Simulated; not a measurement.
# LaN (model cell, started as CsCl type): a soft mode frozen in

Which phase does LaN (model cell, started as CsCl type) fall into along its unstable mode, and how much energy does it gain?

Main program and level: unnamed code; DFT PBEsol, scalar-relativistic, plane waves, PAW.

The structure was built from a prototype and need not be the compound's stable phase.

## (1) Starting point

It takes space group Pm-3m (No. 221, cubic). Conventional cell: a = 3.124 Å, b = 3.124 Å, c = 3.124 Å, α = 90.00°, β = 90.00°, γ = 90.00°. La has 8 N at 2.71 Å nearest. Nearest to N lie 8 La at 2.71 Å. Farther neighbours and most contacts between anions are not listed.

## (2) Phonons on a q mesh

The cell comes from relaxations at this level that are not shown. Stability and thermal properties need the whole zone. Linear response on a 4×4×4 q mesh gives force constants as far as a supercell of that size would.

The input, input.yaml:

```yaml
crystal:
  lattice:
    - [3.1239275038, 0.0, 0.0]
    - [0.0, 3.1239275038, 0.0]
    - [0.0, 0.0, 3.1239275038]
  atoms:
    - { symbol: La, position: [0.0, 0.0, 0.0] }
    - { symbol: "N", position: [0.5, 0.5, 0.5] }
kpoints:
  mp_grid: { grid: [12, 12, 12] }
hamiltonian:
  xc: pbesol
scf:
  occupations: { method: methfessel_paxton, width: 0.15 }
output:
  eigenvalues: true
phonons:
  method: dfpt
  qmesh: [4, 4, 4]
  temperatures: { t_max: 1000, t_step: 50 }
  qpath:
    path:
      - [[0.0, 0.0, 0.0], [0.0, 0.5, 0.0], [0.5, 0.5, 0.0], [0.0, 0.0, 0.0], [0.5, 0.5, 0.5], [0.0, 0.5, 0.0]]
      - [[0.5, 0.5, 0.5], [0.5, 0.5, 0.0]]
    npoints: 10
```

On the command line:

```sh
$ dft run input.yaml --threads 4 --pin off --max-ram 7168MiB --backend cpu --events-out ev --progress --plain --runs-dir out
```

Numbers of over 12 decimals in the logs are rounded to 6 here.

The program printed:

```text
Engine: dft, aarch64-unknown-linux-gnu
Pseudopotentials: kind: paw
Pseudopotential: La, paw, valence charge 11, recommended cutoff 420 eV (normal), La.paw
Pseudopotential: N, paw, valence charge 5, recommended cutoff 420 eV (normal), N.paw
Functional definition: PBEsol
  exchange = pbesol_x
  correlation = pbesol_c
Crystal: 2 atoms, lattice volume = 30.486 Å³
Basis set: ecut = 420 eV, 619 PW (Γ), exchange–correlation on 48×48×48 points (8 copies of the dense FFT grid, shifted against one another)
Bands: 12, of which v1, the nominal top of the filled ones, is band 8 counted from 1 (7 counted from 0)
Symmetry: 48 space group operations
k-points: 84 of 1728
Non-local potential: La, projectors of the file, l = 0: 3, l = 1: 2, l = 2: 2, l = 3: 3
Non-local potential: N, projectors of the file, l = 0: 2, l = 1: 2, l = 2: 1
PAW form: soft (Blöchl's): semilocal exchange-correlation on the pseudo side does not see the compensation charge
PAW frozen core: La, regenerated for the run's functional, and the local potential with it (the file was generated under x = pbe(κ = 0.804, μ = 0.219515), c = pbe(β = 0.066725))
PAW frozen core: N, regenerated for the run's functional, and the local potential with it (the file was generated under x = pbe(κ = 0.804, μ = 0.219515), c = pbe(β = 0.066725))
PAW one-centre angular grid: La, 590 points (default); XC on 64 Gauss nodes
PAW one-centre angular grid: N, 110 points (default); XC on 64 Gauss nodes
Initial density: superposition of atomic densities (neutral atoms: chi_scale 0, normalization atom), corrected by the library's trained network
Initial wavefunctions: pseudopotential atomic-orbital guess
Functional: x = pbesol(κ = 0.804, μ = 0.123457), c = pbesol(β = 0.046)
SCF iter   1: F=—  HF=-6541.477024 eV  |F-HF|=—  |Δ(HF+E_count)|=         —  Δρ=1.12e-2  dr2=3.26e-2  ethr=1.77e-3  ⟨swp⟩=3.6  Hψ=4404  notcnv=0
preconditioner: auto → none  [metal: Δε(μ)=0.091 eV  Ē_g=11.782 eV  σ=0.150 eV  W_gap=0.46  n_scr=6 (ndim 8)  ℏωp=25.2 eV  f_vac=0.000  D(μ)=0.34/eV (n_scr^D=0)  sad-step TF]
SCF iter   2: F=—  HF=-6541.471891 eV  |F-HF|=—  |Δ(HF+E_count)|=   5.13e-3  S|Δr|=    0.00e0  Δρ=4.63e-3  dr2=4.78e-3  ethr=2.04e-4  ⟨swp⟩=1.0  Hψ=1691  notcnv=0
SCF iter   3: F=—  HF=-6541.471225 eV  |F-HF|=—  |Δ(HF+E_count)|=   6.66e-4  S|Δr|=    0.00e0  Δρ=1.03e-3  dr2=2.92e-4  ethr=2.99e-5  ⟨swp⟩=2.1  Hψ=1340  notcnv=0
SCF iter   4: F=—  HF=-6541.471186 eV  |F-HF|=—  |Δ(HF+E_count)|=   3.95e-5  S|Δr|=    0.00e0  Δρ=1.19e-4  dr2=2.85e-6  ethr=1.82e-6  ⟨swp⟩=2.0  Hψ=1582  notcnv=0
SCF iter   5: F=—  HF=-6541.471185 eV  |F-HF|=—  |Δ(HF+E_count)|=   5.32e-7  S|Δr|=    0.00e0  Δρ=1.74e-5  dr2=3.72e-8  ethr=1.78e-8  ⟨swp⟩=2.3  Hψ=1425  notcnv=0
SCF iter   6: F=—  HF=-6541.471185 eV  |F-HF|=—  |Δ(HF+E_count)|=   5.03e-7  S|Δr|=    0.00e0  Δρ=2.84e-6  dr2=1.48e-9  ethr=2.32e-10  ⟨swp⟩=2.4  Hψ=1654  notcnv=0
SCF iter   7: F=-6541.471185 eV  HF=-6541.471185 eV  |F-HF|=1.82e-12  |Δ(HF+E_count)|=  1.40e-10  S|Δr|=    0.00e0  Δρ=2.41e-7  dr2=4.75e-12  ethr=1.00e-12  ⟨swp⟩=5.5  Hψ=4885  notcnv=0
SCF 1 converged in 7 iterations: F = -6541.471185 eV  dr2 = 4.75e-12
  greatest PAW one-centre occupation: 0.971 electrons in one spin orbital (limit 2), on the La atom at site 0 (counted from 0), in its partial waves of l = 0
Initial density: read from a saved state, or passed on in memory by an earlier SCF of this step, an earlier step, the calling program or the single point that the run made first
iter 1 solved again at ethr=4.64e-8 eV; its pass at ethr=3.10e-3 eV (dr2=7.42e-6 eV) is discarded
SCF iter   1: F=—  HF=-6541.471185 eV  |F-HF|=—  |Δ(HF+E_count)|=         —  Δρ=2.83e-7  dr2=1.63e-11  ethr=4.64e-8  ⟨swp⟩=3.0  Hψ=7793  notcnv=0
eigensolver tolerance schedule: the retry pair's looser diagonalisation over-reported the residual by 455180.25 of it (diagonalisation noise at an unbounded share of the residual, at the tolerance the schedule requests for it); recorded, not acted on — ethr = c·dr2/N_el stays at c = 1.0e-1
preconditioner: auto → none  [insulator: Δε(μ)=0.136 eV  Ē_g=11.830 eV  σ=0.150 eV  W_gap=0.65  n_scr=6 (ndim 8)  ℏωp=25.2 eV  f_vac=0.000  D(μ)=0.27/eV (n_scr^D=0)  ε∞_Penn≈5.5]
SCF iter   2: F=—  HF=-6541.471185 eV  |F-HF|=—  |Δ(HF+E_count)|=   3.54e-7  S|Δr|=    0.00e0  Δρ=3.14e-7  dr2=1.08e-11  ethr=1.00e-12  ⟨swp⟩=3.0  Hψ=2355  notcnv=0
SCF iter   3: F=-6541.471185 eV  HF=-6541.471185 eV  |F-HF|=9.09e-13  |Δ(HF+E_count)|=  1.82e-12  S|Δr|=    0.00e0  Δρ=2.15e-7  dr2=4.05e-12  ethr=1.00e-12  ⟨swp⟩=2.0  Hψ=2000  notcnv=0
SCF 2 converged in 3 iterations: F = -6541.471185 eV  dr2 = 4.05e-12
phonons: the bands overlap, so this run is a metal and interpolates without the dipole-dipole term. If the crystal is really an insulator or semiconductor, its LO-TO splitting is missing
NSCF: frozen V_eff on 84 k-points
WARN: eigensolver did not converge in 2 slots of this pass, the one above among them; of largest residual over every band (k=22): 1 band(s) unlocked (lowest unlocked band 11, counted from 0; max residual 1.02e-3 eV among the unlocked bands, 1.02e-3 eV over every band); of lowest unlocked band (k=22): band 11
NSCF: frozen V_eff on 196 k-points
DFPT response loops at q = (0, 0, 0) (fractional): preconditioner auto → Kerker (q_TF=auto, 2.450 Å⁻¹) (partly filled bands, converged f_vac=0.000); β = 1.00, the filter's whole step (`scf.mixing.beta` (0.50) is not read by the response loops under this deck's `scf.mixing.preconditioner`; to damp them name `kerker` or `kerker_dos`, under which they read `scf.mixing.beta`, and type it under 1.00, their step now; both keys bind the ground state too); Broyden in place of MSR1
NSCF: frozen V_eff on 1176 k-points
DFPT response loops at q = (0, 0, 0.25) (fractional): mixed as the last ones told, above
NSCF: frozen V_eff on 686 k-points
DFPT response loops at q = (0, 0, -0.5) (fractional): mixed as the last ones told, above
NSCF: frozen V_eff on 2016 k-points
DFPT response loops at q = (0, 0.25, 0.25) (fractional): mixed as the last ones told, above
NSCF: frozen V_eff on 1176 k-points
DFPT response loops at q = (0, 0.25, -0.5) (fractional): mixed as the last ones told, above
NSCF: frozen V_eff on 686 k-points
DFPT response loops at q = (0, -0.5, -0.5) (fractional): mixed as the last ones told, above
NSCF: frozen V_eff on 1872 k-points
DFPT response loops at q = (0.25, 0.25, 0.25) (fractional): mixed as the last ones told, above
NSCF: frozen V_eff on 2016 k-points
DFPT response loops at q = (0.25, 0.25, -0.5) (fractional): mixed as the last ones told, above
NSCF: frozen V_eff on 1176 k-points
DFPT response loops at q = (0.25, -0.5, -0.5) (fractional): mixed as the last ones told, above
NSCF: frozen V_eff on 392 k-points
DFPT response loops at q = (-0.5, -0.5, -0.5) (fractional): mixed as the last ones told, above
SCF converged after 7 iterations
Stability not checked: this state was not tested for a lower state beside it, because cold or Methfessel-Paxton smearing, or corrected tetrahedra, fill the levels in a way that the test cannot read (fill_not_monotonic; see scf.lower_state_search)
Free energy (F): -6541.471185 eV
Harris-Foulkes:  -6541.471185 eV  (|F-HF|=1.82e-12)
Internal energy: -6541.472608 eV  (E = F + TS)
E sigma→0 (E₀):  -6541.471540 eV
Entropy (-TS):   0.001424 eV (0.712 meV/atom)
Fermi energy:    14.921077 eV
--- Per-component energies (eV) ---
  E_band       = 50.975435
  E_kinetic    = 323.447248
  E_local      = -293.873243  (includes V_loc(G=0)·N_el)
  E_nonlocal   = 145.008430
  E_hartree    = 93.558114
  E_xc         = -199.423980
  E_vxc        = -225.376360  (∫ρ·V_xc dr)
  E_paw        = -5452.353808  (= ΣΔE_a)
  E_vpaw       = -85.346963  (= ΣTr[D̂ρ^β])
  E_aug_tail   = 0.000086  (compensation charges beyond the density's cutoff)
  E_ewald      = -1158.033062
  E_core_change = 0.197608  (= ΣΔE_core)
  E_smearing   = 0.001424  (= −TS)
  E_closure    = 0.000000  (closes the sum)
  Σ components = -6541.471185   (vs F -6541.471185, Δ=0.00e0)
--- Band table (eV; the first three rows and the last of 84) ---
  k-point 0: bands = [... 4 lower, 2.5509, 14.2705, 14.2705, 15.1919, 15.1919, 15.1919, 18.2660, 18.2660]
  k-point 1: bands = [... 4 lower, 2.8653, 14.3280, 14.3415, 15.1119, 15.1119, 15.1761, 18.2300, 18.2748]
  k-point 2: bands = [... 4 lower, 3.4030, 13.8504, 14.4947, 14.8840, 14.8840, 15.8660, 18.1218, 18.3019]
  k-point 83: bands = [... 4 lower, 3.5976, 10.4495, 10.4495, 10.4495, 18.4435, 18.4435, 18.4435, 18.9011]
--- Phonons (Γ-DFPT): 2 representative perturbations + reference (Σ response iterations 6) ---
  ASR residual: 3.470e-4 → 0.000e0 eV/Å²; symmetrization residual: 1.331e-7 eV/Å²
  ASR residual per site (eV/Å²): 3.47e-4 3.62e-5
  Γ frequencies (cm⁻¹): -287.42 -287.42 -287.42 0.00 0.00 0.00
--- Phonons (arbitrary-q DFPT): 10 irreducible q on the 4×4×4 mesh ---
  q = [0.0000, 0.0000, 0.0000] (star 1, of the zone-centre solve; hermiticity 6.89e-8, symmetrization 8.72e-13): -287.42 -287.42 -287.42 -0.00 -0.00 0.00
  q = [0.0000, 0.0000, 0.2500] (star 6, 4 solved perturbations in 1848 linear systems a pass and spin channel, the states on 588 of 1728 k-point pairs; hermiticity 4.21e-8, symmetrization 1.85e-13): -136.86 -136.86 42.68 42.68 130.88 403.73
  q = [0.0000, 0.0000, -0.5000] (star 3, 4 solved perturbations in 1078 linear systems a pass and spin channel, the states on 343 of 1728 k-point pairs; hermiticity 3.49e-14, symmetrization 5.13e-14): -105.11 -105.11 161.51 163.82 163.82 494.83
  q = [0.0000, 0.2500, 0.2500] (star 12, 4 solved perturbations in 3108 linear systems a pass and spin channel, the states on 1008 of 1728 k-point pairs; hermiticity 7.81e-8, symmetrization 6.46e-14): -116.73 22.73 92.86 109.48 270.23 413.46
  q = [0.0000, 0.2500, -0.5000] (star 12, 6 solved perturbations on 588 of 1728 k-point pairs; hermiticity 4.90e-8, symmetrization 6.95e-15): -118.39 73.76 94.62 148.16 304.56 441.68
  q = [0.0000, -0.5000, -0.5000] (star 3, 4 solved perturbations in 1078 linear systems a pass and spin channel, the states on 343 of 1728 k-point pairs; hermiticity 9.01e-9, symmetrization 1.92e-14): -126.01 -95.39 132.91 132.91 371.56 371.56
  q = [0.2500, 0.2500, 0.2500] (star 8, 2 solved perturbations on 936 of 1728 k-point pairs; hermiticity 9.71e-8, symmetrization 1.34e-13): 74.56 81.21 81.21 293.23 293.23 380.62
  q = [0.2500, 0.2500, -0.5000] (star 12, 4 solved perturbations in 3108 linear systems a pass and spin channel, the states on 1008 of 1728 k-point pairs; hermiticity 2.61e-8, symmetrization 1.37e-13): 27.53 69.71 132.10 276.91 320.80 410.98
  q = [0.2500, -0.5000, -0.5000] (star 6, 4 solved perturbations in 1848 linear systems a pass and spin channel, the states on 588 of 1728 k-point pairs; hermiticity 2.45e-8, symmetrization 1.08e-13): 29.01 117.24 117.24 291.77 378.76 378.76
  q = [-0.5000, -0.5000, -0.5000] (star 1, 2 solved perturbations on 196 of 1728 k-point pairs; hermiticity 1.90e-13, symmetrization 9.88e-13): 105.91 105.91 105.91 395.48 395.48 395.48
  sum rule: each row above includes the acoustic sum rule's correction from the zone centre's row sums; it moved no ω² by more than (0.84 cm⁻¹)²
  mesh force constants: q→R imaginary residual 4.88e-19; ASR residual 3.470e-4 → 0.000e0 eV/Å²; symmetrization residual 6.217e-15 eV/Å²
  interpolated dispersion: 62 rows × 6 modes
  density of states and harmonic sums: on the 20×20×20 q-mesh, interpolated from the force constants of a 4×4×4 supercell (no non-analytic term)
  largest difference from the sums on the solved wave vectors: F 1.10e-1 eV, S 1.39e-4 and C_V 3.91e-5 eV/K
  zero-point energy: 0.065076 eV/cell   skipped modes (ω ≤ 0): 361, of them read as no rigid motion or as one in doubt: 358 (1.181e0 modes/cell left out, lowest -287.42 cm⁻¹)   left out of the sums: 1.97e-1 of the cell's modes: C_V's classical limit lies that fraction below 3 k_B per atom; for a crystal, a wire or a layer, F and S can be off by more, and a phonons.interpolated_qmesh denser along its periods is the remedy for the sampling
```

It took 4.6 min on 4 threads of Arm Neoverse N1, shared host; peak memory 1.4 GiB.

In the SCF lines HF is the Harris–Foulkes energy and dr2 the Hartree energy of the density residual, in eV; the loop may stop once dr2 is under the threshold and the program's other checks hold. Hψ counts applications of the Hamiltonian.

Numbers from this step:

```
volume per atom                                         : 15.24 Å³
gap on the k-mesh                                       : 0 eV
sum-rule residual before enforcement                    : 3.47e-4 eV/Å²
lowest frequency on the path                            : -287.4 cm⁻¹
point group                                             : m-3m
highest frequency on the path or at a solved wavevector : 494.8 cm⁻¹
highest optical mode at the zone centre (no LO-TO term) : -287.4 cm⁻¹
lowest optical zone-centre mode                         : -287.4 cm⁻¹
lowest mode on the q mesh (acoustic modes at Γ apart)   : -287.4 cm⁻¹
```

Frequencies (cm⁻¹) solved at each irreducible wavevector; negative means imaginary. Frequencies by wavevector, by row:

| q in reciprocal lattice units | star | mode 1 | mode 2 | mode 3 | mode 4 | mode 5 | mode 6 |
| --- | --- | --- | --- | --- | --- | --- | --- |
| 0 0 0 | 1 | -287.4 | -287.4 | -287.4 | 0 | 0 | 0 |
| 0 0 0.25 | 6 | -136.9 | -136.9 | 42.7 | 42.7 | 130.9 | 403.7 |
| 0 0 -0.5 | 3 | -105.1 | -105.1 | 161.5 | 163.8 | 163.8 | 494.8 |
| 0 0.25 0.25 | 12 | -116.7 | 22.7 | 92.9 | 109.5 | 270.2 | 413.5 |
| 0 0.25 -0.5 | 12 | -118.4 | 73.8 | 94.6 | 148.2 | 304.6 | 441.7 |
| 0 -0.5 -0.5 | 3 | -126 | -95.4 | 132.9 | 132.9 | 371.6 | 371.6 |
| 0.25 0.25 0.25 | 8 | 74.6 | 81.2 | 81.2 | 293.2 | 293.2 | 380.6 |
| 0.25 0.25 -0.5 | 12 | 27.5 | 69.7 | 132.1 | 276.9 | 320.8 | 411 |
| 0.25 -0.5 -0.5 | 6 | 29 | 117.2 | 117.2 | 291.8 | 378.8 | 378.8 |
| -0.5 -0.5 -0.5 | 1 | 105.9 | 105.9 | 105.9 | 395.5 | 395.5 | 395.5 |

Interpolated from a 4×4×4 q mesh. The phonon branches at the labelled points (cm⁻¹):

| point | branch 1 | branch 2 | branch 3 | branch 4 | branch 5 | branch 6 |
| --- | --- | --- | --- | --- | --- | --- |
| Γ | -287 | -287 | -287 | 0 | 0 | 0 |
| halfway | -137 | -137 | 43 | 43 | 131 | 404 |
| X | -105 | -105 | 162 | 164 | 164 | 495 |
| halfway | -118 | 74 | 95 | 148 | 305 | 442 |
| M | -126 | -95 | 133 | 133 | 372 | 372 |
| halfway | -117 | 23 | 93 | 110 | 270 | 414 |
| Γ | -287 | -287 | -287 | 0 | 0 | 0 |
| halfway | 75 | 81 | 81 | 293 | 293 | 381 |
| R | 106 | 106 | 106 | 396 | 396 | 396 |
| halfway | 28 | 70 | 132 | 277 | 321 | 411 |
| X | -105 | -105 | 162 | 164 | 164 | 495 |
| jump to R | 106 | 106 | 106 | 396 | 396 | 396 |
| halfway | 29 | 117 | 117 | 292 | 379 | 379 |
| M | -126 | -95 | 133 | 133 | 372 | 372 |

The phonon branches as a text plot (rows in cm⁻¹):

```
    479 |     *****                                    ***
    446 |    *     *                                 **
    413 |   *       **   *****                      *
    381 |             ***     *        **** ********      *******
    348 |            **  *               ***      **       *
    316 |           *     ***        **            **       *
    283 |          *         * *        *           **       *
    250 |         *                    *             **
    218 |  *                  *                       **
    185 |        *                                     **     *
    153 |    **********        *    ***              *****
    120 |   * *    * *********  *           *********     *******
     87 | *  *      *        ** *   *   ******   ***       *   *
     55 |* **       *      ** ** * * ***           **       *
     22 |          *      *  *   * *                **       *
    -10 |***                    *** *
    -43 |            *        **     **              **
    -76 |         *   * **     **                     **      * *
   -108 |    ********* * *****                         ***     **
   -141 |   *         ***     *
   -173 | *                    **   *
   -206 |
   -239 |  *                    ** *
   -271 |**                      ***
         Γ      X      M          Γ            R        X|R     M
```

Symmetry leaves 10 wavevectors to solve. The lowest mode among them, the acoustic zeros apart, lies at Γ and is imaginary, 287.4i cm⁻¹, so the energy falls along it.

## (3) The mode frozen in, largest atomic shift 0 Å

The mode followed lies at q = (0, -0.5, -0.5) with frequency 126.0i cm⁻¹, one of the unstable modes though not the softest. At small amplitude the distorted cell has space group no. 129 by a symmetry search on the positions. The undistorted cell that holds it gives the zero of energy on the same k mesh.

System of this step: LaN (model cell, started as CsCl type). The structure is cubic, space group Pm-3m (No. 221). The conventional cell has a = 3.124 Å, b = 3.124 Å, c = 3.124 Å, α = 90.00°, β = 90.00°, γ = 90.00°. La has 8 N at 2.71 Å nearest. N has 8 La at 2.71 Å nearest. Farther neighbours and most contacts between anions are not listed.

The input, input.yaml:

```yaml
crystal:
  lattice:
    - [-3.1239275038, 0.0, 0.0]
    - [0.0, -3.1239275038, -3.1239275038]
    - [0.0, -3.1239275038, 3.1239275038]
  atoms:
    - { symbol: La, position: [0.0, 0.5, 0.5] }
    - { symbol: La, position: [0.0, 0.0, 0.0] }
    - { symbol: "N", position: [0.5, 0.0, 0.5] }
    - { symbol: "N", position: [0.5, 0.5, 0.0] }
kpoints:
  mp_grid: { grid: [12, 8, 8] }
hamiltonian:
  xc: pbesol
scf:
  occupations: { method: methfessel_paxton, width: 0.15 }
output:
  forces: true
  stress: true
  eigenvalues: true
```

The program printed:

```text
[...]
Crystal: 4 atoms, lattice volume = 60.972 Å³
Basis set: ecut = 420 eV, 1195 PW (Γ), exchange–correlation on 48×60×60 points (8 copies of the dense FFT grid, shifted against one another)
Bands: 20, of which v1, the nominal top of the filled ones, is band 16 counted from 1 (15 counted from 0)
Symmetry: 32 space group operations
[...]
k-points: 105 of 768
[...]
--- Band table (eV; the first three rows and the last of 105) ---
  k-point 0: bands = [... 12 lower, 14.2700, 14.2707, 14.7129, 15.1924, 15.1924, 15.1925, 16.6611, 18.0240]
  k-point 1: bands = [... 12 lower, 14.3269, 14.4162, 14.6402, 14.9413, 15.1055, 15.2897, 16.8166, 18.0867]
  k-point 2: bands = [... 12 lower, 14.1104, 14.4951, 14.5855, 14.8861, 15.0668, 15.7735, 17.0003, 18.0796]
  k-point 104: bands = [... 12 lower, 13.9722, 13.9722, 14.7130, 14.7130, 16.6602, 16.6602, 18.0246, 18.0246]
[key lines of the parts left out:]
SCF converged after 6 iterations
Free energy (F): -13082.942375 eV
Fermi energy:    14.926550 eV
P = ⅓ Tr σ = 0.0217 GPa (0.217 kbar)
```

It took 3.4 s on 4 threads; peak memory 0.42 GiB.

Numbers from this step:

```yaml
pressure: 0.02170 GPa
energy_from_the_undistorted_cell: 0 meV/atom
```

The run ends at a pressure of 0.02 GPa.

(Part 1 of 3 ends here.)

[Logs are printed without paths, hosts, clocks, repeated set-up lines and the standing remarks that a program may print on its own settings, such as how far it seeks lower states.]

[Hosts, paths, dates, database ids (printed as entryN), source tags and the programs' standing remarks are cut or masked in the printed files.]
